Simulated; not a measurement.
**Kick test of a cell of CaC2**

It was reached by relaxing an invented guess, and it needn't be the stable form of this composition.

Method: DFT PBE, scalar-relativistic, plane waves, PAW. Settings: cutoff 420 eV, Γ-centred mesh 9×9×6 on the computed 3-atom cell, Gaussian smearing of 0.02 eV; no spin polarisation.

The cell below (3 atoms, space group P-6m2 (No. 187)) is relaxed within its symmetry.

```
CELL_PARAMETERS angstrom
3.70740 0.00000 0.00000
-1.85370 3.21070 0.00000
0.00000 0.00000 4.35859
ATOMIC_POSITIONS crystal
Ca 0.00000 0.00000 0.00000
C 0.66667 0.33333 0.64349
C 0.66667 0.33333 0.35651
```

For the test a repeat of it with 6 atoms (edges 3.71, 4.36, 6.42 Å) was strained at random (σ = 1.5 % a component), the atoms were moved at random (σ = 0.05 Å), and all was relaxed again on a coarse 4×4×2 mesh (in the run’s order of axes) with 0.10 eV smearing, with no symmetry imposed.

Problem. Does it come back?

Solution. It doesn't return. The energy falls by 130 meV/atom on that mesh, the volume changes by -5.3 %, and the end has space group P2_1 (No. 4) at a loose tolerance. Relaxed again on a 6×4×6 mesh with 0.02 eV smearing, the new structure lies 130 meV/atom below the first (mesh in the axes of the run's cell; the cell below is made exact in the group named). Space group P2_1 (No. 4), monoclinic, a = 3.670 Å, b = 6.895 Å, c = 3.905 Å, β = 96.2°. Ca is surrounded by 9 C at 2.57–3.09 Å and 1 C at 3.31 Å; around C on its first site lie 1 C at 1.26 Å, 3 Ca at 2.64–2.68 Å, 1 C at 2.96 Å and 2 Ca at 2.97–3.09 Å; C on its second site has 1 C at 1.26 Å, 4 Ca at 2.57–2.85 Å, 1 C at 2.96 Å, 2 C at 3.30–3.37 Å, 1 Ca at 3.31 Å and 1 C at 3.47 Å.

```cif
data_structure
_symmetry_space_group_name_H-M 'P 1'
_symmetry_Int_Tables_number 1
_cell_length_a 3.6697
_cell_length_b 6.8951
_cell_length_c 3.9048
_cell_angle_alpha 90.000
_cell_angle_beta 96.166
_cell_angle_gamma 90.000
_cell_volume 98.23
loop_
_atom_site_label
_atom_site_type_symbol
_atom_site_fract_x
_atom_site_fract_y
_atom_site_fract_z
_atom_site_occupancy
Ca1 Ca 0.06749 0.50258 0.21781 1
Ca2 Ca 0.93251 0.00258 0.78219 1
C1 C 0.42769 0.28147 0.81364 1
C2 C 0.35735 0.88257 0.34386 1
C3 C 0.64265 0.38257 0.65614 1
C4 C 0.57231 0.78147 0.18636 1
```

Wall-clock times, where recorded: PBE single point (6 atoms), 3.2 s; PBE cell relaxation (3 runs, 3 to 6 atoms), 18 s to 2 min each. They ran on one thread of Arm Neoverse V2. Launch command: `dft run input.yaml --threads 1 --pin off --max-ram 2048MiB --backend cpu --events-out ev --progress --plain --runs-dir out`. The times give a sense of scale, and aren't a controlled comparison. The hosts were shared, so the times are rough. The program was a development build.
